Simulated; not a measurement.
# MoI3 (ReO3 type): a single-point run

Aim: a sound single-point run of MoI3 (ReO3 type). The structure is shown as the input types it.

Method: DFT PBE+U, scalar-relativistic, plane waves, PAW.

1 further run of the same task is left out (it didn't finish). Runs told in other sessions of the task aren't counted.

**1. The starting structure**

Symmetry: Pm-3m, No. 221, cubic system. Conventional cell: a = 5.815 Å, b = 5.815 Å, c = 5.815 Å, α = 90.00°, β = 90.00°, γ = 90.00°. Around Mo (site symmetry m-3m) lie 6 I at 2.91 Å. I (site symmetry 4/mmm) is surrounded by 2 Mo at 2.91 Å.

Structure file:

```
Mo I
1.0
     5.81509    0.00000    0.00000
     0.00000    5.81509    0.00000
     0.00000    0.00000    5.81509
Mo I
1 3
Cartesian
  0.0000 0.0000 0.0000
  2.9075 0.0000 0.0000
  0.0000 0.0000 2.9075
  0.0000 2.9075 0.0000
```

**2. Input and run**

File input.yaml:

```yaml
crystal:
  lattice:
    - [5.8150879674, 0.0, 0.0]
    - [0.0, 5.8150879674, 0.0]
    - [0.0, 0.0, 5.8150879674]
  atoms:
    - { symbol: Mo, position: [0.0, 0.0, 0.0], spin: 3.0 }
    - { symbol: I, position: [0.5, 0.0, 0.0] }
    - { symbol: I, position: [0.0, 0.0, 0.5] }
    - { symbol: I, position: [0.0, 0.5, 0.0] }
basis:
  ecutwfc: "120 eV"
  ecutrho_ratio: 4
kpoints:
  mp_grid: { grid: [6, 6, 6] }
hamiltonian:
  xc: pbe
  hubbard: { sites: [{ species: Mo, l: d, u_eff: 4.4 }] }
scf:
  occupations: { method: gaussian, width: 0.05 }
  max_iter: 60
output:
  forces: true
  stress: true
magnetization:
  spin_polarized: true
```

On the command line:

```sh
dft run input.yaml --threads 2 --pin off --max-ram 2662MiB --backend cpu --events-out ev --progress --plain --runs-dir out
```

Q: Will this input give a usable result? If not, why, and what should change?

The run converged and reported no error, with warnings (cutoff below recommended). It gives a pressure of -20 GPa, which is large.

In the input, basis.ecutwfc is 120 eV. The basis cutoff is far too low: the plane waves can't represent the orbitals near the cores. The potentials' recommended cutoff is 420 eV.

To check: set basis.ecutwfc to 420.

Of two timed runs behind this (inputs of 4 atoms), the shorter took 18 s of wall time and the longer 47 s, on 2 threads of Arm Neoverse V2. The hosts were shared, so the times are rough. The program was a development build.
